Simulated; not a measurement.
# Energy, volume and coordination in GaAs2

All numbers below come from an electronic-structure code, DFT PBE, scalar-relativistic, plane waves, PAW. Settings: cutoff 420 eV, Γ-centred meshes spaced at most about 0.3 Å⁻¹, and about 0.25 Å⁻¹ or finer for metals (2π included), Gaussian smearing. No spin polarisation.

These are static total energies at zero pressure. Rows are sorted by volume; energies count from the lowest form computed. Coordination counts As atoms around Ga (those within 1.25 times the shortest such distance or 1.15 times the sum of covalent radii, 1.27 where that leaves under three; a plus sign parts nearer from farther groups; the shortest distance is added where it exceeds 1.18 times the sum of covalent radii; a slash parts the counts of unlike sites). The table shows 7 of 10 forms computed.

| row | form | source | atoms | coordination | V (Å³/atom) | gap on mesh (eV) | ΔE (meV/atom) |
| --- | --- | --- | --- | --- | --- | --- | --- |
| 1 | P6/mmm | invented | 3 | Ga 12 from 3.2 Å | 19.8 | 0 | 243 |
| 2 | cadmium iodide type, P-3m1 | invented | 3 | Ga 6 | 20.2 | 0 | 92 |
| 3 | pyrite type, Pa-3 | invented | 12 | Ga 6 | 21.1 | 0 | 44 |
| 4 | P-62m | invented | 9 | Ga 6+3 from 3.0 Å/9 | 21.4 | 0 | 262 |
| 5 | fluorite type, Fm-3m | invented | 3 | Ga 8 | 21.5 | 0 | ? |
| 6 | I4_122 | invented | 6 | Ga 4 | 24.5 | 0 | 17 |
| 7 | P-3m1 | invented | 6 | Ga 3+1 | 25.5 | 0 | 0 |

The cell of row 5:

```
CELL_PARAMETERS angstrom
0.00000 3.18216 3.18216
3.18216 0.00000 3.18216
3.18216 3.18216 0.00000
ATOMIC_POSITIONS crystal
Ga 0.00000 0.00000 0.00000
As 0.25000 0.25000 0.25000
As 0.75000 0.75000 0.75000
```

Q: How far above the lowest form does the open row lie?

A: 0.31 eV/atom, which puts it above row 4, the highest in the table. Counting As atoms around Ga, row 5 has Ga 8 and the lowest form (row 7) has Ga 3+1. The lowest form (row 7) holds As–As nets (shortest 2.62 Å); in row 5 the shortest As–As distance is 3.18 Å.

An observed structure of this formula, if there is one, may be missing.

Weakly bound directions are ill-defined at this level, which has no dispersion term (P-3m1 at 25.5 Å³/atom), and this can change margins and order among such cells. In P-3m1 at 20.2 Å³/atom, P6/mmm, P-62m, Fm-3m an odd number of electrons in the primitive cell allows no gap without spin; a larger cell or a magnetic state could open one. Cells relaxed within their symmetry can be saddle points. Some candidate types were left out of the draw beforehand, so a known form may be missing.

Low coordination of gallium goes with low energy here: the forms with Ga 4 and Ga 3+1 lie lowest, the two sixfold ones follow, and those with eight or more neighbours lie far above. The order doesn't carry on within that last group, where fluorite, with Ga 8, lies above the twelvefold P6/mmm. Gallium favours a few directional sp bonds, but electron count probably matters as much. Gallium can't supply enough electrons to complete the octets of two separate arsenic atoms, and As–As bonding eases the shortage. Fluorite, with arsenic atoms 3.18 Å apart, largely forgoes this, whereas the nets of the lowest form allow it, though 2.62 Å is long for a single bond. Pyrite's advantage over the cadmium iodide type may likewise come from arsenic pairing. The 17 meV/atom between the two lowest forms is too little for a firm ranking. Nor does the lowest place imply a stable compound, since separation into GaAs and arsenic, the expected outcome from the known phase diagram, wasn't tested.
